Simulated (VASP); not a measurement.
# YN in VASP: one cell, several levels of theory, part 2 of 2

VASP 6.6.1, plane waves, PAW.

### Step 3. Single point with r2SCAN

The input, INCAR:

```
ENCUT = 520.000000
SIGMA = 0.010000
EDIFF = 1.00e-07
ALGO = Normal
METAGGA = R2SCAN
PREC = Accurate
IBRION = -1
ISIF = 2
ISMEAR = 0
NBANDS = 15
NELM = 120
NSW = 0
LASPH = .TRUE.
LCHARG = .TRUE.
LELF = .TRUE.
LWAVE = .FALSE.
LREAL = .FALSE.
```

The input, KPOINTS:

```
KPOINTS created by Atomic Simulation Environment
0
Gamma
10 10 10
0 0 0
```

The input, KPOINTS_OPT:

```
special points
7
Reciprocal
0.0000000000 0.0000000000 0.0000000000 1
0.5000000000 0.0000000000 0.5000000000 1
0.6250000000 0.2500000000 0.6250000000 1
0.3750000000 0.3750000000 0.7500000000 1
0.5000000000 0.5000000000 0.5000000000 1
0.5000000000 0.2500000000 0.7500000000 1
0.0000000000 0.5000000000 0.5000000000 1
```

The input, POSCAR:

```
Y  N
 1.0000000000000000
     0.0000000000000000    2.4480481426657112    2.4480481426657112
     2.4480481426657112    0.0000000000000000    2.4480481426657112
     2.4480481426657112    2.4480481426657112    0.0000000000000000
 Y   N
   1   1
Cartesian
  0.0000000000000000  0.0000000000000000  0.0000000000000000
  2.4480481426657112  2.4480481426657112  2.4480481426657112
```

Started as:

```console
> mpirun -np 1 vasp_std
```

Printed to the terminal (iteration lines stand in OSZICAR):

```text
POSCAR found type information on POSCAR Y N
 POSCAR found :  2 types and       2 ions
 -----------------------------------------------------------------------------
|                                                                             |
|                                                                             |
|     You enforced a specific xc type in the INCAR file but a different       |
|     I HOPE YOU KNOW WHAT YOU ARE DOING!                                     |
|                                                                             |
 -----------------------------------------------------------------------------

 LDA part: xc-table for (None), standard interpolation
 POSCAR, INCAR and KPOINTS ok, starting setup
 FFT: planning ... GRIDC
 FFT: planning ... GRID_SOFT
 FFT: planning ... GRID
 WAVECAR not read
 entering main loop
 Start KPOINTS_OPT (optional k-point list driver)
k-point batch [1-7\7]
```

OSZICAR:

```text
N       E                     dE             d eps       ncg     rms          rms(c)
DAV:   1     0.332392910643E+02    0.33239E+02   -0.84932E+03  1426   0.109E+03
DAV:   2    -0.386643375238E+02   -0.71904E+02   -0.64965E+02  1954   0.235E+02
DAV:   3    -0.416317458714E+02   -0.29674E+01   -0.29461E+01  1811   0.398E+01
DAV:   4    -0.416726689151E+02   -0.40923E-01   -0.40917E-01  1606   0.486E+00
DAV:   5    -0.416731109995E+02   -0.44208E-03   -0.44208E-03  1725   0.430E-01    0.320E+01
DAV:   6    -0.332444338241E+02    0.84287E+01   -0.61204E+00  1697   0.225E+01    0.315E+01
DAV:   7    -0.334216703583E+02   -0.17724E+00   -0.41320E-01  1683   0.570E+00    0.209E+01
DAV:   8    -0.334456997007E+02   -0.24029E-01   -0.13230E-01  1987   0.332E+00    0.269E+00
DAV:   9    -0.334420483654E+02    0.36513E-02   -0.17888E-02  1669   0.106E+00    0.782E-01
DAV:  10    -0.334419731462E+02    0.75219E-04   -0.13309E-03  1634   0.414E-01    0.247E-01
DAV:  11    -0.334420100433E+02   -0.36897E-04   -0.19438E-04  1643   0.143E-01    0.751E-02
DAV:  12    -0.334420039630E+02    0.60803E-05   -0.35775E-05  1775   0.640E-02    0.360E-02
DAV:  13    -0.334420052882E+02   -0.13252E-05   -0.52765E-06  1641   0.223E-02    0.797E-03
DAV:  14    -0.334420051825E+02    0.10574E-06   -0.27364E-07  1816   0.452E-03    0.223E-03
DAV:  15    -0.334420051055E+02    0.76978E-07   -0.81604E-08  1408   0.292E-03
   1 F= -.33442005E+02 E0= -.33442005E+02  d E =-.240028E-27
       N       E                     dE             ncg
DAV:   1     0.786842250766E+03   -0.46796E+04      210
DAV:   2     0.316106752230E+03   -0.47074E+03      287
DAV:   3     0.299774135696E+03   -0.16333E+02      252
DAV:   4     0.299508785513E+03   -0.26535E+00      260
DAV:   5     0.299506964421E+03   -0.18211E-02      252
DAV:   6     0.299506943132E+03   -0.21289E-04      267
DAV:   7     0.299506942895E+03   -0.23769E-06      245
DAV:   8     0.299506942892E+03   -0.30916E-08      203
```

Parts of OUTCAR:

```text
k-points           NKPTS =     47   k-points in BZ     NKDIM =     47   number of bands    NBANDS=     15

   NELECT =      16.0000    total number of electrons

   dimension x,y,z NGX =    28 NGY =   28 NGZ =   28
   dimension x,y,z NGXF=    56 NGYF=   56 NGZF=   56

  energy-cutoff  :      520.00
  volume of cell :       29.34
      direct lattice vectors                 reciprocal lattice vectors
     0.000000000  2.448048143  2.448048143    -0.204244349  0.204244349  0.204244349
     2.448048143  0.000000000  2.448048143     0.204244349 -0.204244349  0.204244349
     2.448048143  2.448048143  0.000000000     0.204244349  0.204244349 -0.204244349

 k-points in reciprocal lattice and weights: KPOINTS created by Atomic Simulation Env
   0.00000000  0.00000000  0.00000000       0.001
   0.10000000  0.00000000  0.00000000       0.008
   0.20000000  0.00000000  0.00000000       0.008
   0.30000000  0.00000000  0.00000000       0.008
   0.40000000  0.00000000  0.00000000       0.008
   0.50000000  0.00000000  0.00000000       0.004
   0.10000000  0.10000000  0.00000000       0.006
   0.20000000  0.10000000  0.00000000       0.024
[... 39 more k-points ...]

 E-fermi :   4.0669

 k-point     1 :       0.0000    0.0000    0.0000
  band No.  band energies     occupation
      1     -38.1945      2.00000
      2     -17.1817      2.00000
      3     -17.1817      2.00000
      4     -17.1817      2.00000
      5      -9.6539      2.00000
      6       3.9944      2.00000
      7       3.9944      2.00000
      8       3.9944      2.00000
      9       7.5678      0.00000
     10       7.5678      0.00000
     11       7.5678      0.00000
     12       8.8299      0.00000
     13       9.5787      0.00000
     14       9.5787      0.00000
     15      15.6111      0.00000

 k-point     2 :       0.1000    0.0000    0.0000
  band No.  band energies     occupation
      1     -38.1831      2.00000
      2     -17.3078      2.00000
      3     -17.1893      2.00000
      4     -17.1893      2.00000
      5      -9.4809      2.00000
      6       3.3940      2.00000
      7       3.6570      2.00000
      8       3.6570      2.00000
      9       7.6517      0.00000
     10       7.8162      0.00000
     11       7.8162      0.00000
     12       9.3952      0.00000
     13      10.0920      0.00000
     14      10.0921      0.00000
     15      16.2577      0.00000

 k-point     3 :       0.2000    0.0000    0.0000
  band No.  band energies     occupation
      1     -38.1531      2.00000
      2     -17.6175      2.00000
      3     -17.2090      2.00000
      4     -17.2090      2.00000
      5      -9.0398      2.00000
      6       2.2024      2.00000
      7       2.9633      2.00000
      8       2.9633      2.00000
      9       7.8950      0.00000
     10       8.4802      0.00000
     11       8.4803      0.00000
     12      10.6191      0.00000
     13      11.3326      0.00000
     14      11.3326      0.00000
     15      17.7764      0.00000

 k-point     4 :       0.3000    0.0000    0.0000
  band No.  band energies     occupation
      1     -38.1158      2.00000
      2     -17.9674      2.00000
      3     -17.2332      2.00000
      4     -17.2331      2.00000
      5      -8.5089      2.00000
      6       1.0540      2.00000
      7       2.3071      2.00000
      8       2.3071      2.00000
      9       8.4696      0.00000
     10       9.4300      0.00000
     11       9.4301      0.00000
     12      11.7061      0.00000
     13      12.8173      0.00000
     14      12.8174      0.00000
     15      18.6875      0.00000

 k-point     5 :       0.4000    0.0000    0.0000
  band No.  band energies     occupation
      1     -38.0853      2.00000
      2     -18.2296      2.00000
      3     -17.2525      2.00000
      4     -17.2525      2.00000
      5      -8.0795      2.00000
      6       0.2443      2.00000
      7       1.8681      2.00000
      8       1.8681      2.00000
      9       9.4126      0.00000
     10      10.4059      0.00000
     11      10.4059      0.00000
     12      11.8574      0.00000
     13      14.1470      0.00000
     14      14.1470      0.00000
     15      18.6017      0.00000

 k-point     6 :       0.5000    0.0000    0.0000
  band No.  band energies     occupation
      1     -38.0735      2.00000
      2     -18.3257      2.00000
      3     -17.2598      2.00000
      4     -17.2598      2.00000
      5      -7.9131      2.00000
      6      -0.0497      2.00000
      7       1.7155      2.00000
      8       1.7155      2.00000
      9      10.2288      0.00000
     10      10.8664      0.00000
     11      10.8664      0.00000
     12      11.3104      0.00000
     13      14.7870      0.00000
     14      14.7871      0.00000
     15      18.4183      0.00000

 k-point     7 :       0.1000    0.1000    0.0000
  band No.  band energies     occupation
      1     -38.1793      2.00000
      2     -17.3046      2.00000
      3     -17.2128      2.00000
      4     -17.2128      2.00000
      5      -9.4380      2.00000
      6       2.9353      2.00000
      7       3.8074      2.00000
      8       3.8074      2.00000
      9       7.1255      0.00000
     10       8.1818      0.00000
     11       8.1818      0.00000
     12       9.1999      0.00000
     13       9.7145      0.00000
     14      10.9287      0.00000
     15      16.4616      0.00000

 k-point     8 :       0.2000    0.1000    0.0000
  band No.  band energies     occupation
      1     -38.1556      2.00000
      2     -17.5303      2.00000
      3     -17.2453      2.00000
      4     -17.2261      2.00000
      5      -9.1279      2.00000
      6       2.0974      2.00000
      7       3.2840      2.00000
      8       3.4147      2.00000
      9       7.0350      0.00000
     10       8.7720      0.00000
     11       8.8758      0.00000
     12       9.9118      0.00000
     13      10.3466      0.00000
     14      12.2503      0.00000
     15      17.6988      0.00000

 k-point     9 :       0.3000    0.1000    0.0000
  band No.  band energies     occupation
      1     -38.1207      2.00000
      2     -17.8501      2.00000
      3     -17.2743      2.00000
      4     -17.2493      2.00000
      5      -8.6861      2.00000
      6       1.2743      2.00000
      7       2.5018      2.00000
      8       2.7859      2.00000
      9       7.4520      0.00000
     10       9.5518      0.00000
     11       9.7778      0.00000
     12      11.0793      0.00000
     13      11.6326      0.00000
     14      13.5192      0.00000
     15      18.8583      0.00000

 k-point    10 :       0.4000    0.1000    0.0000
  band No.  band energies     occupation
      1     -38.0880      2.00000
      2     -18.1264      2.00000
      3     -17.2889      2.00000
      4     -17.2848      2.00000
      5      -8.2786      2.00000
      6       0.5867      2.00000
      7       1.9702      2.00000
      8       2.2207      2.00000
      9       8.2847      0.00000
     10      10.4022      0.00000
     11      10.6616      0.00000
     12      11.9026      0.00000
     13      13.1072      0.00000
     14      14.4072      0.00000
     15      18.4834      0.00000

 k-point    11 :       0.5000    0.1000    0.0000
  band No.  band energies     occupation
      1     -38.0700      2.00000
      2     -18.2696      2.00000
      3     -17.3186      2.00000
      4     -17.2836      2.00000
      5      -8.0484      2.00000
      6       0.2000      2.00000
      7       1.8023      2.00000
      8       1.8676      2.00000
      9       9.4198      0.00000
     10      10.4477      0.00000
     11      10.9753      0.00000
     12      12.2327      0.00000
     13      14.3947      0.00000
     14      14.7897      0.00000
     15      18.0781      0.00000

 k-point    12 :      -0.4000    0.1000    0.0000
  band No.  band energies     occupation
      1     -38.0739      2.00000
      2     -18.2398      2.00000
      3     -17.3369      2.00000
      4     -17.2606      2.00000
      5      -8.0812      2.00000
      6       0.2500      2.00000
      7       1.7879      2.00000
      8       1.9674      2.00000
      9       9.4874      0.00000
     10      10.4116      0.00000
     11      10.4607      0.00000
     12      12.2673      0.00000
     13      14.1589      0.00000
     14      14.7518      0.00000
     15      18.1876      0.00000

[... the tables of k-points 13 to 47 left out ...]

  Total        0.0026413      0.0026413      0.0026413      0.0000000      0.0000000      0.0000000
  in kB        0.1442248      0.1442248      0.1442248      0.0000000      0.0000000      0.0000000
  external PRESSURE =       0.1442248 kB  Pullay stress =       0.0000000 kB

 POSITION                                       TOTAL-FORCE (eV/Angst)
 -----------------------------------------------------------------------------------
      0.00000      0.00000      0.00000         0.000000     -0.000000     -0.000000
      2.44805      2.44805      2.44805        -0.000000      0.000000      0.000000
 -----------------------------------------------------------------------------------
    total drift:                                0.000000      0.000000      0.000000

  FREE ENERGIE OF THE ION-ELECTRON SYSTEM (eV)
  ---------------------------------------------------
  free  energy   TOTEN  =       -33.4420051055 eV

  energy  without entropy=      -33.4420051055  energy(sigma->0) =      -33.44200511
```

Hardware: 1 MPI rank of Intel Xeon Platinum 8488C, shared host.

The levels at the points of KPOINTS_OPT are read from vasprun.xml.

Band energies at the special points (eV, zero at the top of v, the last band that the electrons fill by count):

```tsv
point	v−1	v	c	c+1
Γ	0.00	0.00	3.57	3.57
X	-0.41	-0.41	0.60	7.31
U	-1.61	-1.34	2.87	6.79
K	-1.61	-1.34	2.87	6.79
L	-2.28	-2.28	6.23	6.87
W	-1.54	-1.54	4.46	4.46
```

The r2SCAN gap is 0.60 eV and indirect (Γ to X), with 1.00 eV as the least direct one. Pressure: 0.01 GPa; the forces vanish within 0.01 eV/Å.

### Step 4. Results

This closing draws on all 2 parts.

```
 level  gap (eV)  pressure (GPa)  unnamed: gap (eV)  unnamed: pressure (GPa)
   PBE      0.20            0.81              0.20                    0.98
r2SCAN      0.60            0.01              0.58                   -0.04
```

**Reading.** The gap runs from 0.20 eV (PBE) to 0.60 eV (r2SCAN). At this one volume the pressure spans 0.0 GPa (r2SCAN) to 0.8 GPa (PBE): PBE wants the largest cell and r2SCAN the smallest. The two programs agree on the gap within 0.02 eV, far less than the spread between functionals. Each program uses its own PAW datasets and cutoff.
